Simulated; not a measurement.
Input

```yaml
crystal:
  lattice:
    - [2.5661520238, 0.0, 0.0]
    - [-1.2830760119, 2.2223528426, 0.0]
    - [0.0, 0.0, 4.2018316688]
  atoms:
    - { symbol: Cu, position: [0.3333333333, 0.6666666667, 0.25] }
    - { symbol: Cu, position: [0.6666666667, 0.3333333333, 0.75] }
hamiltonian:
  xc: pbe
  pseudopotentials:
    kind: paw_fr
    paw:
      Cu: "pseudopotentials/Cu.paw"
basis:
  ecutwfc: 420
  fft_grid_basis: typed
kpoints:
  mp_grid: { grid: [14, 14, 8], shift: [0, 0, 0] }
magnetization:
  noncollinear: true
  spin_orbit: true
scf:
  occupations: { method: fermi_dirac, width: 0.1 }
```

and its output:

```
Engine: dft, x86_64-unknown-linux-gnu
Pseudopotentials: kind: paw_fr
Pseudopotential: Cu, paw_fr, valence charge 19, recommended cutoff 420 eV (normal) 
Functional definition: PBE
  parameter kappa = 0.804
  parameter beta = 0.06672455060314922
  exchange = pbe_x(kappa = kappa, mu = beta*pi^2/3)
  correlation = pbe_c(beta = beta)
non-collinear run that drives no moment, with spin-orbit: no starting moment large enough to seed its density (crystal.atoms[].spin), no starting occupations that ask for one, no magnetisation constraint and no magnetic field, so the semilocal B_xc is pinned to zero
Crystal: 2 atoms, lattice volume = 23.963 Å³
Basis set: ecut = 420 eV, 465 PW (Γ)
Bands: 46, of which v1, the nominal top of the filled ones, is band 38 counted from 1 (37 counted from 0)
Symmetry: 24 space group operations + 24 with time reversal
Magnetic group: BNS 194.264 (UNI 1494), of the structure as read, at distance tolerance 2.9e-5 Å
k-points: 120 of 1568
Projection manifold: j_resolved (fully-relativistic pseudo-atomic orbitals)
Non-local potential: Cu, projectors of the file, l = 0: 3, l = 1: 4, l = 2: 6, l = 3: 2
PAW form: soft (Blöchl's): semilocal exchange-correlation on the pseudo side does not see the compensation charge
PAW one-centre angular grid: Cu, 590 points (default); XC on 64 Gauss nodes
Initial density: superposition of atomic densities (chi_scale 0.1, normalization cell)
Initial wavefunctions: pseudopotential atomic-orbital guess
Functional: x = pbe(κ = 0.804, μ = 0.2195149727645171), c = pbe(β = 0.06672455060314922)
SCF iter   1: F=—  HF=-13252.903782 eV  |F-HF|=—  |Δ(HF+E_count)|=         —  Δρ=2.59e-1  dr2=9.93e0  dr2_m=0.00e0 (ungated)  ethr=3.10e-3  |M|=0.00e0 ∫|m|=0.00e0 μB  |m|>n=0.0e0 m-floor=0.0e0 τ_xc=0.0e0  β_m=0.30  ⟨swp⟩=7.0  Hψ=12755  notcnv=0  defer=58
SCF iter   2: F=—  HF=-13251.468777 eV  |F-HF|=—  |Δ(HF+E_count)|=    1.44e0  Δρ=5.53e-2  dr2=6.55e-1  dr2_m=0.00e0 (ungated)  ethr=3.10e-3  |M|=0.00e0 ∫|m|=0.00e0 μB  |m|>n=0.0e0 m-floor=0.0e0 τ_xc=0.0e0  β_m=0.33  ⟨swp⟩=2.6  Hψ=5806  notcnv=0  defer=254
SCF iter   3: F=—  HF=-13251.196953 eV  |F-HF|=—  |Δ(HF+E_count)|=   2.72e-1  Δρ=3.37e-2  dr2=2.46e-1  dr2_m=0.00e0 (ungated)  ethr=1.72e-3  |M|=0.00e0 ∫|m|=0.00e0 μB  |m|>n=0.0e0 m-floor=0.0e0 τ_xc=0.0e0  β_m=0.51  ⟨swp⟩=2.0  Hψ=3408  notcnv=0  defer=260
SCF iter   4: F=—  HF=-13251.061950 eV  |F-HF|=—  |Δ(HF+E_count)|=   1.35e-1  Δρ=1.22e-2  dr2=1.37e-2  dr2_m=0.00e0 (ungated)  ethr=6.48e-4  |M|=0.00e0 ∫|m|=0.00e0 μB  |m|>n=0.0e0 m-floor=0.0e0 τ_xc=0.0e0  β_m=0.75  ⟨swp⟩=2.0  Hψ=4242  notcnv=0  defer=260
SCF iter   5: F=—  HF=-13251.073057 eV  |F-HF|=—  |Δ(HF+E_count)|=   1.11e-2  Δρ=3.13e-3  dr2=1.09e-3  dr2_m=0.00e0 (ungated)  ethr=3.61e-5  |M|=0.00e0 ∫|m|=0.00e0 μB  |m|>n=0.0e0 m-floor=0.0e0 τ_xc=0.0e0  β_m=0.82  ⟨swp⟩=2.0  Hψ=4555  notcnv=0  defer=260
SCF iter   6: F=—  HF=-13251.072953 eV  |F-HF|=—  |Δ(HF+E_count)|=   1.04e-4  Δρ=9.16e-5  dr2=7.97e-7  dr2_m=0.00e0 (ungated)  ethr=2.86e-6  |M|=0.00e0 ∫|m|=0.00e0 μB  |m|>n=0.0e0 m-floor=0.0e0 τ_xc=0.0e0  β_m=0.90  ⟨swp⟩=2.0  Hψ=3856  notcnv=0  defer=260
SCF iter   7: F=—  HF=-13251.072946 eV  |F-HF|=—  |Δ(HF+E_count)|=   6.90e-6  Δρ=5.42e-6  dr2=2.27e-9  dr2_m=0.00e0 (ungated)  ethr=2.63e-10  |M|=0.00e0 ∫|m|=0.00e0 μB  |m|>n=0.0e0 m-floor=0.0e0 τ_xc=0.0e0  β_m=0.88  ⟨swp⟩=3.2  Hψ=7896  notcnv=0
SCF iter   8: F=-13251.072946 eV  HF=-13251.072946 eV  |F-HF|=1.27e-10  |Δ(HF+E_count)|=  7.13e-10  Δρ=1.44e-6  dr2=3.25e-10  dr2_m=0.00e0 (ungated)  ethr=5.97e-12  |M|=0.00e0 ∫|m|=0.00e0 μB  |m|>n=0.0e0 m-floor=0.0e0 τ_xc=0.0e0  ⟨swp⟩=1.0  Hψ=8208  notcnv=0
SCF 1 converged in 8 iterations: F = -13251.072946 eV  dr2 = 3.25e-10
SCF converged after 8 iterations
Magnetization: |M| = 0.0000 μB,  M = (+0.0000, +0.0000, +0.0000) μB
Absolute magnetization: 0.0000 μB (∫|m|)
  site 0: m = (+0.0000, +0.0000, +0.0000) μB, |m| = 0.0000 μB  (R = 1.06 Å)
  site 1: m = (+0.0000, +0.0000, +0.0000) μB, |m| = 0.0000 μB  (R = 1.06 Å)
Free energy (F): -13251.072946 eV
Harris-Foulkes:  -13251.072946 eV  (|F-HF|=1.27e-10)
Internal energy: -13251.045989 eV  (E = F + TS)
E sigma→0 (E₀):  -13251.059467 eV
Entropy (-TS):   -0.026957 eV (-13.479 meV/atom)
Fermi energy:    16.408085 eV
--- Per-component energies (eV) ---
  E_band       = -729.087702
  E_kinetic    = 599.621073
  E_local      = -8153.133349  (includes V_loc(G=0)·N_el)
  E_nonlocal   = 778.590379
  E_hartree    = 3590.005017
  E_xc         = -178.964185
  E_vxc        = -230.936823  (∫ρ·V_xc dr)
  E_paw        = -3326.012705  (= ΣΔE_a)
  E_vpaw       = -903.241645  (= ΣTr[D̂ρ^β])
  E_aug_tail   = 0.000484  (compensation charges beyond the density's cutoff)
  E_ewald      = -6561.152702
  E_smearing   = -0.026957  (= −TS)
  E_closure    = 0.000000  (closes the sum)
  Σ components = -13251.072946   (vs F -13251.072946, Δ=0.00e0)
```

Launched by

```sh
dft run input.yaml --threads 1 --pin off --max-ram 3584MiB --backend cpu --events-out ev --progress --plain --runs-dir out
```

On 1 thread of Intel(R) Xeon(R) Platinum 8259CL CPU @ 2.50GHz (Skylake/Cascade Lake) (shared host) this took about 25 s of wall time and 24 s of CPU time.
